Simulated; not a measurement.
## Relaxation: YAu₃

The command:

```bash
dft run input.yaml --threads 2 --pin off --max-ram 3584MiB --backend cpu --events-out ev --progress --plain --runs-dir out
```

Input:

```yaml
crystal:
  lattice:
    - [4.4219982, 0.00115999, -0.03019241]
    - [0.00115999, 4.42371979, 0.01181555]
    - [-0.03019241, 0.01181555, 4.39093803]
  atoms:
    - { symbol: "Y", position: [0.944723, 0.990626, 0.990544] }
    - { symbol: Au, position: [0.007611, 0.508343, 0.467514] }
    - { symbol: Au, position: [0.524417, 0.025642, 0.460113] }
    - { symbol: Au, position: [0.463591, 0.491423, 0.002272] }
kpoints:
  mp_grid: { grid: [4, 4, 4], shift: [0.5, 0.5, 0.5] }
magnetization:
  spin_polarized: false
scf:
  occupations: { method: fermi_dirac }
  lower_state_search: "off"
hamiltonian:
  pseudopotentials: { kind: paw }
  xc: pbesol
basis:
  ecutwfc: 420
  fft_grid_basis: typed
relax:
  max_steps: 80
  cell: { p_target: 0.0 }
  f_tol: 0.03
output:
  forces: true
  stress: true
  eigenvalues: true
  bader: true
  populations: true
  elf: true
  write_potential: true
  volumetric_format: npy
  dos:
    e_range: [-12, 8]
    de: 0.05
    projected: { site_lists: { Au: [Au], "Y": ["Y"] } }
  write_density: true
checkpoint:
  read: saved_state
```

Origin of the cell: a known structure type with other elements, at an estimated volume, so it need not be a known compound.

The smearing width isn't typed, so it takes its default of 0.1 eV.

The saved state is a converged single point of the same cell.

Steps («new basis» is an SCF on plane waves selected anew at the same cell):

```tsv
step	ΔF (meV/atom)	max force component (eV/Å)	P (GPa)	volume (Å³)	SCF iterations	step was
1	0.0	0.786	-6.07	85.89	5	accepted
2	-59.1	0.485	6.58	75.04	8	accepted
3	-85.5	0.010	-0.85	79.00	7	accepted
4	-86.1	0.002	-0.03	78.42	6	accepted
5	-86.3	0.002	0.15	78.30	5	accepted
6	-86.8	0.003	0.23	78.24	5	accepted
7	-89.4	0.004	0.18	78.24	5	accepted
8	-95.9	0.009	0.03	78.29	6	accepted
9	-95.6	0.006	0.25	78.13	5	rejected
10	-96.7	0.003	-0.01	78.30	8	accepted
11	-96.8	0.000	0.01	78.29	5	accepted
12	-96.8	0.000	-0.02	78.30	5	accepted
13	-96.5	0.000	-0.02	78.30	5	new basis
```

Step 1, with forces in eV/Å:

```xyz
4
Lattice="4.422 0.001 -0.030 0.001 4.424 0.012 -0.030 0.012 4.391" Properties=species:S:1:pos:R:3:forces:R:3 pbc="T T T" step=1
Y     4.149    4.395    4.333    0.786    0.058   -0.536
Au    0.020    2.254    2.059    0.019   -0.048    0.292
Au    2.305    0.119    2.005   -0.576   -0.065    0.431
Au    2.050    2.174    0.002   -0.229    0.055   -0.187
```

Step 2, with forces in eV/Å:

```xyz
4
Lattice="4.224 -0.010 -0.038 -0.011 4.224 -0.002 -0.037 -0.002 4.207" Properties=species:S:1:pos:R:3:forces:R:3 pbc="T T T" step=2
Y     4.100    4.193    4.049   -0.167    0.066    0.118
Au   -0.020    2.138    2.023   -0.291    0.001   -0.018
Au    2.089    0.073    1.976   -0.027   -0.208    0.073
Au    1.932    2.088   -0.045    0.485    0.142   -0.173
```

Step 3, with forces in eV/Å:

```xyz
4
Lattice="4.297 -0.020 -0.055 -0.020 4.297 -0.019 -0.054 -0.019 4.279" Properties=species:S:1:pos:R:3:forces:R:3 pbc="T T T" step=3
Y     4.157    4.276    4.118    0.010   -0.003    0.000
Au   -0.097    2.156    2.043   -0.001    0.005    0.007
Au    2.060    0.002    2.027   -0.006   -0.006    0.003
Au    2.073    2.156   -0.115   -0.002    0.004   -0.010
```

Step 5, with forces in eV/Å:

```xyz
4
Lattice="4.294 -0.021 -0.050 -0.021 4.294 -0.020 -0.050 -0.019 4.247" Properties=species:S:1:pos:R:3:forces:R:3 pbc="T T T" step=5
Y     4.161    4.272    4.094   -0.001    0.001    0.000
Au   -0.099    2.155    2.030    0.000    0.000    0.000
Au    2.058   -0.003    2.015    0.002    0.001   -0.001
Au    2.074    2.155   -0.119   -0.001   -0.002    0.001
```

Step 6, with forces in eV/Å:

```xyz
4
Lattice="4.304 -0.021 -0.048 -0.022 4.303 -0.020 -0.048 -0.019 4.225" Properties=species:S:1:pos:R:3:forces:R:3 pbc="T T T" step=6
Y     4.172    4.281    4.075   -0.002    0.001   -0.001
Au   -0.099    2.160    2.020    0.001   -0.001   -0.001
Au    2.063   -0.003    2.006    0.003    0.003   -0.001
Au    2.079    2.160   -0.119   -0.002   -0.002    0.003
```

Step 7, with forces in eV/Å:

```xyz
4
Lattice="4.333 -0.022 -0.043 -0.022 4.329 -0.019 -0.044 -0.018 4.172" Properties=species:S:1:pos:R:3:forces:R:3 pbc="T T T" step=7
Y     4.203    4.308    4.028    0.001    0.001   -0.004
Au   -0.098    2.174    1.994    0.002   -0.001    0.001
Au    2.080   -0.003    1.982    0.001    0.002    0.001
Au    2.093    2.172   -0.115   -0.003   -0.002    0.002
```

Step 13, with forces in eV/Å:

```xyz
4
Lattice="4.418 0.000 0.001 0.000 4.422 -0.001 -0.002 0.000 4.008" Properties=species:S:1:pos:R:3:forces:R:3 pbc="T T T" step=13
Y     4.350    4.440    3.929    0.000    0.000    0.000
Au   -0.067    2.229    1.924    0.000    0.000    0.000
Au    2.142    0.018    1.925    0.000    0.000    0.000
Au    2.143    2.229   -0.079    0.000    0.000    0.000
```

```
Free energy lowered by  : 96.5 meV/atom
Volume change           : -8.83 %
Final pressure          : -0.02 GPa
Relaxation steps listed : 13
```

Caveats: no spin-orbit coupling, though heavy elements are present; the k mesh is coarse if the cell is a metal.

It ran for 79 s on 2 threads of Arm Neoverse V2, on a shared host, peak memory 0.39 GiB, from a saved density.
